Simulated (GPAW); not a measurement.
# AgAu (Fm-3m) in GPAW: further runs, part 2 of 3

GPAW 26.7.0. Earlier steps stand in the parts before.

## (4) Optical spectrum, PBE

This run uses another cell than the first one, of 17.59 Å³/atom, 1.041 times its volume.

The input, run.py:

```python
from ase import Atoms
from ase.dft.bandgap import bandgap
from ase.io import write
from gpaw import GPAW, PW
from gpaw.response.df import DielectricFunction

atoms = Atoms(['Ag', 'Au'],
              cell=[[0.0, 2.6008887355, 2.6008887355],
                    [2.6008887355, 0.0, 2.6008887355],
                    [2.6008887355, 2.6008887355, 0.0]],
              scaled_positions=[[0.5, 0.5, 0.5],
                                [0.0, 0.0, 0.0]],
              pbc=True)

calc = GPAW(mode=PW(450),
            xc='PBE',
            kpts={'size': (7, 7, 7), 'gamma': True},
            occupations={'name': 'fermi-dirac', 'width': 0.05},
            nbands=27,
            convergence={'density': 1e-06},
            maxiter=150,
            txt='gpaw.txt')
atoms.calc = calc
energy = atoms.get_potential_energy()
calc.write('gs.gpw')
write('result.traj', atoms)
print(f'Energy: {energy:.6f} eV')
print('Fermi level:', round(calc.get_fermi_level(), 4), 'eV')
print(f'Gap: {bandgap(calc)[0]:.4f} eV, direct: {bandgap(calc, direct=True)[0]:.4f} eV')

dense = calc.fixed_density(kpts={'size': (22, 22, 22), 'gamma': True},
                           nbands=40, convergence={'bands': 34, 'eigenstates': 1e-7},
                           update_fermi_level=True, txt='dense.txt')
dense.write('dense.gpw', mode='all')

df = DielectricFunction('dense.gpw', frequencies={'type': 'nonlinear', 'domega0': 0.05, 'omega2': 10},
                        eta=0.1, ecut=50, nbands=34, rate='eta', txt='df.txt')
for direction in ['x']:
    df.get_dielectric_function(xc='RPA', direction=direction, filename=f'df_{direction}.csv')
```

Potentials or basis: GPAW PAW data sets (gpaw-data 1.2.1), pw.

Command:

```console
OMP_NUM_THREADS=1 python run.py
```

gpaw.txt:

```text
__  _  _
 | _ |_)|_||  |
 |__||  | ||/\| - 26.7.0

Input parameters:
  mode=PW(ecut=450.00000000000006),
  convergence={'density': 1e-06},
  kpts=MonkhorstPack(size=(7, 7, 7), gamma=True),
  maxiter=150,
  nbands=27,
  occupations=Occupations(name='fermi-dirac', width=0.05),
  xc=XC(name='PBE')

Diagonalizing LCAO Hamiltonian
Converting LCAO to pw mode

               Ag

       Au

Atoms  # Å, Bohr magnetons
|   | symbol |        x |        y |        z |    initial magnetic moments |
|---|--------|----------|----------|----------|-----------------------------|
| 0 |     Ag | 2.600889 | 2.600889 | 2.600889 | ( 0.0000,  0.0000,  0.0000) |
| 1 |     Au | 0.000000 | 0.000000 | 0.000000 | ( 0.0000,  0.0000,  0.0000) |

Unit cell  # Å
| periodic |        x |        y |        z |  lengths |    angles |
|----------|----------|----------|----------|----------|-----------|
|      yes | 0.000000 | 2.600889 | 2.600889 | 3.678212 | 60.000000 |
|      yes | 2.600889 | 0.000000 | 2.600889 | 3.678212 | 60.000000 |
|      yes | 2.600889 | 2.600889 | 0.000000 | 3.678212 | 60.000000 |

Number of symmetries: 48
Symmetry operations  # r_c * U_cc + t_c -> r_c
|    | kind |            matrix            |
|----|------|------------------------------|
|  0 |  σ   |  1, 0, 0,  1, 0,-1,  1,-1, 0 |
|  1 |  C2  |  1, 0, 0,  1,-1, 0,  1, 0,-1 |
|  2 |  E   |  1, 0, 0,  0, 1, 0,  0, 0, 1 |
|  3 |  σ   |  1, 0, 0,  0, 0, 1,  0, 1, 0 |
|  4 |  C4  |  1, 0,-1,  1, 0, 0,  1,-1, 0 |
|  5 |  S6  |  1, 0,-1,  1,-1, 0,  1, 0, 0 |
|  6 |  σ   |  1, 0,-1,  0, 1,-1,  0, 0,-1 |
|  7 |  C3  |  1, 0,-1,  0, 0,-1,  0, 1,-1 |
|  8 |  S6  |  1,-1, 0,  1, 0, 0,  1, 0,-1 |
|  9 |  C4  |  1,-1, 0,  1, 0,-1,  1, 0, 0 |
| 10 |  C3  |  1,-1, 0,  0,-1, 1,  0,-1, 0 |
| 11 |  σ   |  1,-1, 0,  0,-1, 0,  0,-1, 1 |
| 12 |  σ   |  0, 1, 0,  1, 0, 0,  0, 0, 1 |
| 13 |  C4  |  0, 1, 0,  0, 1,-1, -1, 1, 0 |
| 14 |  C3  |  0, 1, 0,  0, 0, 1,  1, 0, 0 |
| 15 |  S6  |  0, 1, 0, -1, 1, 0,  0, 1,-1 |
| 16 |  C2  |  0, 1,-1,  1, 0,-1,  0, 0,-1 |
| 17 |  σ   |  0, 1,-1,  0, 1, 0, -1, 1, 0 |
| 18 |  S4  |  0, 1,-1,  0, 0,-1,  1, 0,-1 |
| 19 |  C4  |  0, 1,-1, -1, 1, 0,  0, 1, 0 |
| 20 |  C3  |  0, 0, 1,  1, 0, 0,  0, 1, 0 |
| 21 |  σ   |  0, 0, 1,  0, 1, 0,  1, 0, 0 |
| 22 |  S6  |  0, 0, 1,  0,-1, 1, -1, 0, 1 |
| 23 |  C4  |  0, 0, 1, -1, 0, 1,  0,-1, 1 |
| 24 |  S4  |  0, 0,-1,  1, 0,-1,  0, 1,-1 |
| 25 |  C3  |  0, 0,-1,  0, 1,-1,  1, 0,-1 |
| 26 |  C2  |  0, 0,-1,  0,-1, 0, -1, 0, 0 |
| 27 |  S6  |  0, 0,-1, -1, 0, 0,  0,-1, 0 |
| 28 |  S4  |  0,-1, 1,  1,-1, 0,  0,-1, 0 |
| 29 |  C4  |  0,-1, 1,  0, 0, 1, -1, 0, 1 |
| 30 |  C2  |  0,-1, 1,  0,-1, 0,  1,-1, 0 |
| 31 |  σ   |  0,-1, 1, -1, 0, 1,  0, 0, 1 |
| 32 |  C3  |  0,-1, 0,  1,-1, 0,  0,-1, 1 |
| 33 |  S6  |  0,-1, 0,  0, 0,-1, -1, 0, 0 |
| 34 |  S4  |  0,-1, 0,  0,-1, 1,  1,-1, 0 |
| 35 |  C2  |  0,-1, 0, -1, 0, 0,  0, 0,-1 |
| 36 |  C2  | -1, 1, 0,  0, 1, 0,  0, 1,-1 |
| 37 |  S6  | -1, 1, 0,  0, 1,-1,  0, 1, 0 |
| 38 |  S4  | -1, 1, 0, -1, 0, 1, -1, 0, 0 |
| 39 |  C3  | -1, 1, 0, -1, 0, 0, -1, 0, 1 |
| 40 |  S6  | -1, 0, 1,  0, 0, 1,  0,-1, 1 |
| 41 |  C2  | -1, 0, 1,  0,-1, 1,  0, 0, 1 |
| 42 |  C3  | -1, 0, 1, -1, 1, 0, -1, 0, 0 |
| 43 |  S4  | -1, 0, 1, -1, 0, 0, -1, 1, 0 |
| 44 |  C2  | -1, 0, 0,  0, 0,-1,  0,-1, 0 |
| 45 |  i   | -1, 0, 0,  0,-1, 0,  0, 0,-1 |
| 46 |  σ   | -1, 0, 0, -1, 1, 0, -1, 0, 1 |
| 47 |  C2  | -1, 0, 0, -1, 0, 1, -1, 1, 0 |

BZ-sampling:
  Number of BZ points: 343
  Number of IBZ points: 20

  Monkhorst-Pack size: [7, 7, 7]
  Monkhorst-Pack shift: [0, 0, 0]

K-points  # in reciprocal-cell coordinates
|     |                                coordinates |     weight |
|-----|--------------------------------------------|------------|
|   0 | (  0.00000000,   0.00000000,   0.00000000) | 0.00291545 |
|   1 | (  0.14285714,   0.14285714,   0.00000000) | 0.01749271 |
|   2 | (  0.14285714,   0.14285714,   0.14285714) | 0.02332362 |
|   3 | (  0.28571429,   0.14285714,   0.14285714) | 0.03498542 |
|   4 | (  0.28571429,   0.28571429,   0.00000000) | 0.01749271 |
|   5 | (  0.28571429,   0.28571429,   0.14285714) | 0.06997085 |
|   6 | (  0.28571429,   0.28571429,   0.28571429) | 0.02332362 |
|   7 | (  0.42857143,  -0.28571429,  -0.28571429) | 0.03498542 |
|   8 | (  0.42857143,   0.28571429,  -0.42857143) | 0.13994169 |
|   9 | (  0.42857143,   0.28571429,  -0.28571429) | 0.06997085 |
| ... |                                            |            |
|  19 | (  0.42857143,   0.42857143,   0.42857143) | 0.02332362 |

Plane wave coefficients: 771
Cutoff: 450.00000000000006 eV

Spin-components: 1 (collinear spins)
Bands:           27
Projectors:      12
Spin-degeneracy: 2
Datatype:        complex128

Parallelization:
  kpt:    1
  domain: 1
  band:   1

Density:
  Valence electrons: 28.0
  Components: 1
  Grid points: [18 18 18]
  Charge: 0.0  # |e|

Potential:
  Grid points: [18 18 18]

species:
  Ag:
    name:    Silver
    Z:       47.0
    valence: 17
    core:    30
    charge:  0.0  # [|e|]
    compensation charges:
      type: gauss
      rc: 0.40  # [Å]
      lmax: 2
    cutoffs:
      filter: 2.35  # [Å]
      core: 2.19  # [Å]
    projectors
    | kind |    occ | energy [eV] | rcut [Å] |
    |------|--------|-------------|----------|
    |   5s |  1.000 |      -4.401 |    1.286 |
    |   4p |  6.000 |     -58.577 |    1.328 |
    |   5p |  0.000 |      -0.738 |    1.328 |
    |   4d | 10.000 |      -7.446 |    1.180 |
    |    s |        |      22.811 |    1.286 |
    |    d |        |      19.766 |    1.180 |

    Using partial waves for Ag as LCAO basis

  Au:
    name:    Gold
    Z:       79.0
    valence: 11
    core:    68
    charge:  0.0  # [|e|]
    compensation charges:
      type: gauss
      rc: 0.42  # [Å]
      lmax: 2
    cutoffs:
      filter: 2.33  # [Å]
      core: 2.81  # [Å]
    projectors
    | kind |    occ | energy [eV] | rcut [Å] |
    |------|--------|-------------|----------|
    |   6s |  1.000 |      -5.728 |    1.323 |
    |   6p |  0.000 |      -0.775 |    1.323 |
    |   5d | 10.000 |      -6.891 |    1.323 |
    |    s |        |      21.484 |    1.323 |
    |    p |        |      26.436 |    1.323 |
    |    d |        |      20.321 |    1.323 |

    Using partial waves for Au as LCAO basis

Reference energy: -661196.097463  # eV

eigensolver:
  PPCG
  Converge bands: occupied
  niter=2

density mixing:
  MSR1-Mixer
  Pratt-step length: 0.05
  Maximum mixing coefficient: 0.75
  Old densities: 10
  SVD Regularization: 0.005
  Good broyden scale: 1.0
  Trust region scale: 1.0
  Backstep threshold: 4.0
  History deletion threshold: 6.0
  Fourier metric: weight=20.0, sigma=0.015

occupation numbers:
  Fermi-Dirac:
    width: 0.0500  # eV

poisson solver:
  ecut: 3600.0000000000005  # eV

xc functional:
  name: PBE with 2 nearest neighbor stencil

convergence criteria:
- Maximum integral of absolute [dens]ity change: 1e-06 electrons / valence electron
- Maximum [total energy] change in last 3 cyles: 0.0005 eV / valence electron
- Maximum integral of absolute [eigenst]ate change: 4e-08 eV^2 / valence electron
maximum number of iterations: 150

SCF iterations
|iter     | |      energy | eigst |  dens |
|---------|-|-------------|-------|-------|
|iter:   1| |   -5.666296 | -0.42 |       |
|iter:   2| |   -5.545024 | -2.85 | -1.23 |
|iter:   3| |   -5.140483 | -2.42 | -1.28 |
|iter:   4| |   -5.132229 | -4.01 | -2.24 |
|iter:   5| |   -5.130375c| -4.46 | -2.46 |
|iter:   6| |   -5.130054c| -5.23 | -2.90 |
|iter:   7| |   -5.130061c| -6.73 | -3.57 |
|iter:   8| |   -5.130062c| -7.02 | -4.00 |
|iter:   9| |   -5.130062c| -8.44c| -4.99 |
|iter:  10| |   -5.130062c| -8.57c| -5.29 |
|iter:  11| |   -5.130062c| -9.70c| -6.81c|

Converged in 11 steps
Energy contributions relative to reference atoms: (reference = -661196.097463)

Energy contributions:
  Kinetic:          10.788667
  Coulomb:         -10.837259
  Zero:              0.287419
  External:          0.000000
  Xc:               -5.365956
  Entropy:          -0.005866
  Spinorbit:         0.000000
  ----------------------------
  Free energy:      -5.132995
  Extrapolated:     -5.130062

dipole moment: (-17.884476, -17.884476, -17.884476)  # |e|*Ang

Fermi level: 8.165
Eigenvalues  # (at kpt = [0.000, 0.000, 0.000])
| band index |      eig [eV] | occ [0-2] |
|------------|---------------|-----------|
|          0 |       -46.948 |     2.000 |
|        ... |               |           |
|          6 |         2.495 |     2.000 |
|          7 |         2.495 |     2.000 |
|          8 |         2.495 |     2.000 |
|          9 |         6.359 |     2.000 |
|         10 |         6.359 |     2.000 |
|         11 |         6.359 |     2.000 |
|         12 |         7.724 |     2.000 |
|         13 |         7.724 |     2.000 |
|         14 |        17.947 |     0.000 |
|         15 |        17.947 |     0.000 |
|         16 |        17.947 |     0.000 |
|         17 |        18.691 |     0.000 |
|         18 |        23.743 |     0.000 |
|         19 |        23.743 |     0.000 |
|         20 |        23.743 |     0.000 |
|         21 |        25.293 |     0.000 |
|        ... |               |           |
|         26 |        30.508 |     0.000 |

No gap
No difference between direct/indirect transitions
# Writing to gs.gpw (mode='')
```

Run time: 5.5 min. Hardware: 1 thread of Arm Neoverse V1, shared host; peak memory 0.54 GiB.

Results:

```yaml
Free_energy: -5.1330 eV
Band_gap_on_the_k_mesh: none (metal or under the smearing width)
```

Dielectric function (mean over the directions given):
```
energy (eV)  real part  imaginary part
       0.67    -128.50          117.07
       1.26     -51.22           16.35
       1.89     -19.38            5.65
       2.54      -6.76            4.94
       3.17      -2.82            7.67
       3.76      -3.42            6.87
       4.44      -2.32            5.79
       5.01      -2.50            5.45
       5.68      -2.07            4.60
       6.31      -1.75            3.90
       6.87      -1.51            3.10
       7.55      -1.08            2.79
       8.16      -1.20            2.40
       8.80      -0.76            2.15
       9.47      -0.68            1.70
      10.16      -0.73            1.48
      10.78      -0.48            1.15
      11.41      -0.26            0.97
      12.08      -0.01            0.87
      12.65       0.19            0.80
      13.36       0.40            0.78
      13.97       0.49            0.87
      14.61       0.59            0.83
      15.26       0.68            0.90
      15.94       0.86            0.93
      16.64       0.66            1.23
      17.36       0.54            1.11
      18.12       0.51            1.03
      18.90       0.48            0.89
      19.87       0.58            0.80
```

Caveat: the intraband term hangs on this k mesh; the long-wavelength limit can be off by several per cent where d states take part; independent-particle spectra lack excitons.

## (5) Optical spectrum, PBE

This run uses another cell than the first one, of 17.94 Å³/atom, 1.061 times its volume.

run.py: that of step 4 with these lines changed.

```diff
@@ -7,5 +7,5 @@
 atoms = Atoms(['Ag', 'Au'],
-              cell=[[0.0, 2.6008887355, 2.6008887355],
-                    [2.6008887355, 0.0, 2.6008887355],
-                    [2.6008887355, 2.6008887355, 0.0]],
+              cell=[[0.0, 2.6177780966, 2.6177780966],
+                    [2.6177780966, 0.0, 2.6177780966],
+                    [2.6177780966, 2.6177780966, 0.0]],
               scaled_positions=[[0.5, 0.5, 0.5],
```

Potentials or basis: GPAW PAW data sets (gpaw-data 1.2.1), pw.

Command:

```console
OMP_NUM_THREADS=1 python run.py
```

gpaw.txt:

```text
__  _  _
 | _ |_)|_||  |
 |__||  | ||/\| - 26.7.0

Input parameters:
  mode=PW(ecut=450.00000000000006),
  convergence={'density': 1e-06},
  kpts=MonkhorstPack(size=(7, 7, 7), gamma=True),
  maxiter=150,
  nbands=27,
  occupations=Occupations(name='fermi-dirac', width=0.05),
  xc=XC(name='PBE')

Diagonalizing LCAO Hamiltonian
Converting LCAO to pw mode

               Ag

       Au

Atoms  # Å, Bohr magnetons
|   | symbol |        x |        y |        z |    initial magnetic moments |
|---|--------|----------|----------|----------|-----------------------------|
| 0 |     Ag | 2.617778 | 2.617778 | 2.617778 | ( 0.0000,  0.0000,  0.0000) |
| 1 |     Au | 0.000000 | 0.000000 | 0.000000 | ( 0.0000,  0.0000,  0.0000) |

Unit cell  # Å
| periodic |        x |        y |        z |  lengths |    angles |
|----------|----------|----------|----------|----------|-----------|
|      yes | 0.000000 | 2.617778 | 2.617778 | 3.702097 | 60.000000 |
|      yes | 2.617778 | 0.000000 | 2.617778 | 3.702097 | 60.000000 |
|      yes | 2.617778 | 2.617778 | 0.000000 | 3.702097 | 60.000000 |

[... 191 lines left out ...]
|iter:   4| |   -5.226848 | -4.01 | -2.24 |
|iter:   5| |   -5.225125c| -4.48 | -2.46 |
|iter:   6| |   -5.224787c| -5.21 | -2.89 |
|iter:   7| |   -5.224794c| -6.73 | -3.56 |
|iter:   8| |   -5.224795c| -7.03 | -3.99 |
|iter:   9| |   -5.224795c| -8.44c| -4.99 |
|iter:  10| |   -5.224795c| -8.60c| -5.30 |
|iter:  11| |   -5.224795c| -9.72c| -6.80c|

Converged in 11 steps
Energy contributions relative to reference atoms: (reference = -661196.097463)

Energy contributions:
  Kinetic:           7.629421
  Coulomb:          -8.183287
  Zero:              0.288634
  External:          0.000000
  Xc:               -4.956721
  Entropy:          -0.005681
  Spinorbit:         0.000000
  ----------------------------
  Free energy:      -5.227635
  Extrapolated:     -5.224795

dipole moment: (-17.996697, -17.996697, -17.996697)  # |e|*Ang

Fermi level: 7.899
Eigenvalues  # (at kpt = [0.000, 0.000, 0.000])
| band index |      eig [eV] | occ [0-2] |
|------------|---------------|-----------|
|          0 |       -47.175 |     2.000 |
|        ... |               |           |
|          6 |         2.340 |     2.000 |
|          7 |         2.340 |     2.000 |
|          8 |         2.340 |     2.000 |
|          9 |         6.076 |     2.000 |
|         10 |         6.076 |     2.000 |
|         11 |         6.076 |     2.000 |
[... 8 lines left out ...]
|         20 |        23.317 |     0.000 |
|         21 |        24.595 |     0.000 |
|        ... |               |           |
|         26 |        29.980 |     0.000 |

No gap
No difference between direct/indirect transitions
# Writing to gs.gpw (mode='')
```

stdout:

```text
Energy: -5.224795 eV
Fermi level: 7.899 eV
Gap: 0.0000 eV, direct: 0.0000 eV
```

df.txt:

```text
NonLinearFrequencyDescriptor(from 0.000 to 98.765 eV, 389 points)
NonLinearFrequencyDescriptor(from 0.000 to 98.765 eV, 389 points)

Calculating chi0 body with:
    Ground state adapter containing:
    Number of spins: 1
    Number of kpoints: 10648
    Number of irreducible kpoints: 328
    Number of completely occupied states: 12
    Number of partially occupied states: 15

    Linear response parametrization:
    q_c: [0.0, 0.0, 0.0]
[... 42 lines left out ...]
    Ground state adapter containing:
    Number of spins: 1
    Number of kpoints: 10648
    Number of irreducible kpoints: 328
    Number of completely occupied states: 12
    Number of partially occupied states: 15

Symmetries of q_c:
    Direct symmetries (Uq -> q): 48
    Indirect symmetries (TUq -> q): 0
In total 48 allowed symmetries.

Integral kind: intraband
Plasma frequency:
[[8.24-0.j 0.  +0.j 0.  +0.j]
 [0.  +0.j 8.24-0.j 0.  +0.j]
 [0.  +0.j 0.  +0.j 8.24-0.j]]

Finished calculating chi0
```

Run time: 4.6 min. Hardware: 1 thread of Arm Neoverse V1, shared host; peak memory 0.55 GiB.

What came out:

```yaml
Free_energy: -5.2276 eV
Band_gap_on_the_k_mesh: none (metal or under the smearing width)
```

Dielectric function (mean over the directions given):
| energy (eV) | real part | imaginary part |
| --- | --- | --- |
| 0.67 | -115.54 | 111.93 |
| 1.26 | -48.79 | 16.35 |
| 1.89 | -18.11 | 5.68 |
| 2.54 | -6.61 | 4.47 |
| 3.17 | -2.50 | 6.71 |
| 3.76 | -3.01 | 6.17 |
| 4.44 | -2.05 | 5.34 |
| 5.01 | -2.25 | 5.23 |
| 5.68 | -2.08 | 4.56 |
| 6.31 | -1.80 | 3.84 |
| 6.87 | -1.40 | 3.06 |
| 7.55 | -1.14 | 2.88 |
| 8.16 | -1.10 | 2.33 |
| 8.80 | -0.91 | 2.19 |
| 9.47 | -0.74 | 1.76 |
| 10.16 | -0.66 | 1.31 |
| 10.78 | -0.41 | 1.10 |
| 11.41 | -0.17 | 0.90 |
| 12.08 | 0.04 | 0.81 |
| 12.65 | 0.24 | 0.78 |
| 13.36 | 0.48 | 0.78 |
| 13.97 | 0.50 | 0.82 |
| 14.61 | 0.65 | 0.83 |
| 15.26 | 0.70 | 0.88 |
| 15.94 | 0.91 | 1.02 |
| 16.64 | 0.64 | 1.19 |
| 17.36 | 0.53 | 1.08 |
| 18.12 | 0.47 | 1.00 |
| 18.90 | 0.51 | 0.84 |
| 19.87 | 0.61 | 0.82 |

Caveat: the intraband term hangs on this k mesh; the long-wavelength limit can be off by several per cent where d states take part; independent-particle spectra lack excitons. Spin-orbit coupling is left out, which matters for the levels of Au.

(Part 2 of 3 ends here.)
